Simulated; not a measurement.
Theory: DFT PBE, scalar-relativistic, plane waves, PAW. Cutoff 420 eV, Γ-centred meshes of about 0.25 Å⁻¹ or finer for metals and 0.3 Å⁻¹ for insulators (2π included), Gaussian smearing. No spin polarisation.

Temperature and zero-point effects are left out.

Two forms of BaHf2O4 were relaxed alike.

A.

```
CELL_PARAMETERS angstrom
0.00000 4.82069 4.82069
4.82069 0.00000 4.82069
4.82069 4.82069 0.00000
ATOMIC_POSITIONS crystal
Ba 0.50000 0.50000 0.50000
Ba 0.75000 0.75000 0.75000
Hf 0.12500 0.62500 0.12500
Hf 0.12500 0.12500 0.62500
Hf 0.12500 0.12500 0.12500
Hf 0.62500 0.12500 0.12500
O 0.30437 0.89854 0.89854
O 0.89854 0.30437 0.89854
O 0.89854 0.89854 0.30437
O 0.94563 0.35146 0.35146
O 0.89854 0.89854 0.89854
O 0.35146 0.35146 0.94563
O 0.35146 0.94563 0.35146
O 0.35146 0.35146 0.35146
```

B.

```
CELL_PARAMETERS angstrom
3.98381 0.00000 0.00000
0.00000 3.98381 0.00000
0.00000 0.00000 8.09258
ATOMIC_POSITIONS crystal
Ba 0.00000 0.00000 0.00000
Hf 0.50000 0.50000 0.29798
Hf 0.50000 0.50000 0.70202
O 0.00000 0.50000 0.23306
O 0.50000 0.00000 0.23306
O 0.00000 0.50000 0.76694
O 0.50000 0.00000 0.76694
```

Question: Which is lower in energy, and by how much?

Answer: B is lower, by 103 meV/atom. A has the spinel type, space group Fd-3m (No. 227), 16.0 Å³/atom and no gap on its mesh; B has space group P4/mmm (No. 123), 18.3 Å³/atom and a gap of 0.03 eV. Counting O atoms around Ba and Hf (those within 1.25 times the shortest such distance or 1.15 times the sum of covalent radii, 1.27 where that leaves under three), A has Ba 4, Hf 6 and B has Ba 8, Hf 4. The lower one is the more open, so pressure narrows the difference. In A, Ba is surrounded by 4 O at 2.48 Å and 12 Hf at 4.00 Å; around Hf lie 6 O at 2.21 Å, 6 Hf at 3.41 Å, 2 O at 3.78 Å and 6 Ba at 4.00 Å; around O lie 3 Hf at 2.21 Å, 1 Ba at 2.48 Å and 3 O at 2.77 Å. In B, around Ba lie 8 O at 2.74 Å and 8 Hf at 3.71 Å; Hf has 4 O at 2.06 Å, 1 Hf at 3.27 Å and 4 Ba at 3.71 Å; O has 2 Hf at 2.06 Å and 2 Ba at 2.74 Å. Both come from trial cells of a structure search, whose lowest cell (Cmmm, 16.1 Å³/atom) lies 45 meV/atom below the lower of the two.

Spin–orbit coupling, which can matter for Hf, is left out. Small gaps are read on the mesh alone, and bands can cross between its points. Cells relaxed within their symmetry can be saddle points. Some types were kept out of the candidates beforehand, so the set may lack a known form.

Timing: 3 of the runs behind this (PBE cell relaxation; inputs of 7 to 14 atoms) took 1.9 to 5.4 min of wall time each, on one thread of Intel Xeon Platinum 8259CL (Skylake/Cascade Lake). Launch command: `dft run input.yaml --threads 1 --pin off --max-ram 2560MiB --backend cpu --events-out ev --progress --plain --runs-dir out`. The hosts were shared, so the times are rough. The program was a development build.
